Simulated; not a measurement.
Method: DFT PBE, scalar-relativistic, plane waves, PAW. Settings: cutoff 420 eV, Γ-centred meshes spaced at most about 0.3 Å⁻¹, and about 0.25 Å⁻¹ or finer for metals (2π included), Gaussian smearing. No spin polarisation.

Temperature and zero-point effects are left out.

Compare these two cells of Al₃Ru₄, each relaxed at this level.

A.

```cif
data_structure
_symmetry_space_group_name_H-M 'I4/mmm'
_symmetry_Int_Tables_number 139
_cell_length_a 2.9761
_cell_length_b 2.9761
_cell_length_c 21.5032
_cell_angle_alpha 90.000
_cell_angle_beta 90.000
_cell_angle_gamma 90.000
_cell_volume 190.46
loop_
_atom_site_label
_atom_site_type_symbol
_atom_site_symmetry_multiplicity
_atom_site_Wyckoff_symbol
_atom_site_fract_x
_atom_site_fract_y
_atom_site_fract_z
_atom_site_occupancy
Al1 Al 2 a 0.00000 0.00000 0.00000 1
Al2 Al 4 e 0.00000 0.00000 0.13685 1
Ru1 Ru 4 e 0.50000 0.50000 0.07025 1
Ru2 Ru 4 e 0.50000 0.50000 0.21292 1
```

B.

```cif
data_structure
_symmetry_space_group_name_H-M 'P-3m1'
_symmetry_Int_Tables_number 164
_cell_length_a 2.8305
_cell_length_b 2.8305
_cell_length_c 14.1598
_cell_angle_alpha 90.000
_cell_angle_beta 90.000
_cell_angle_gamma 120.000
_cell_volume 98.25
loop_
_atom_site_label
_atom_site_type_symbol
_atom_site_symmetry_multiplicity
_atom_site_Wyckoff_symbol
_atom_site_fract_x
_atom_site_fract_y
_atom_site_fract_z
_atom_site_occupancy
Al1 Al 2 c 0.00000 0.00000 0.21753 1
Al2 Al 1 b 0.00000 0.00000 0.50000 1
Ru1 Ru 2 d 0.33333 0.66667 0.35809 1
Ru2 Ru 2 d 0.66667 0.33333 0.92645 1
```

Question: Which would you expect to be lower, and how large is the difference?

Answer: A is lower, by 186 meV/atom. A has Al and Ru ordered on bcc sites, space group I4/mmm (No. 139), 13.6 Å³/atom and no gap on its mesh; B has space group P-3m1 (No. 164), 14.0 Å³/atom and no gap. Counting all near atoms (those within 1.25 times the shortest distance at each site; a plus sign parts nearer from farther groups; a slash parts the counts of unlike sites), A has Al 8+5/8+6, Ru 8+6 and B has Al 12, Ru 12. The denser one is the lower, and pressure would at first widen the difference. Both come from invented guesses.

Cells relaxed within their symmetry can be saddle points.
